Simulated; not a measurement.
# Vibrational response of InGa3P4

Theory: DFT PBE, scalar-relativistic, plane waves, PAW. Settings: 420 eV plane-wave cutoff, Γ-centred 6×6×6 mesh, fixed occupations. No spin polarisation. Phonons by linear response, acoustic sum rule imposed.

Equilibrium structure at this level:
```xyz
8
Lattice="5.6207 0.0000 0.0000 0.0000 5.6207 0.0000 0.0000 0.0000 5.6207" Properties=species:S:1:pos:R:3 pbc="T T T"
In    2.8103    2.8103    2.8103
Ga    0.0000    0.0000    2.8103
Ga    0.0000    2.8103    0.0000
Ga    2.8103    0.0000    0.0000
P     4.2716    4.2716    4.2716
P     4.2716    1.3490    1.3490
P     1.3490    4.2716    1.3490
P     1.3490    1.3490    4.2716
```

The structure comes from a generated guess, relaxed at this level; another structure or a mixture of phases may lie lower.

Optical modes at Γ:
```tsv
frequency (THz)	degeneracy	IR intensity of the level ((D/Å)²/amu)
2.46	3	0.04
2.99	3	0.00
6.69	3	0.32
9.61	3	0.00
9.78	3	65.39
9.88	2	0.00
10.00	3	1.93
10.40	1	0.00
```

All 21 optical modes at Γ are real: no displacement of atoms at fixed cell lowers the energy to second order. Strains and modes at other wave vectors aren't tested by this run.

Timing: the PBE phonon run behind this took 4 min on 4 threads of Arm Neoverse V2, with a peak memory of 3.9 GiB. The command was `dft run input.yaml --threads 4 --pin off --max-ram 8192MiB --backend cpu --events-out ev --progress --plain --runs-dir out`. The host was shared, and the program was a development build.
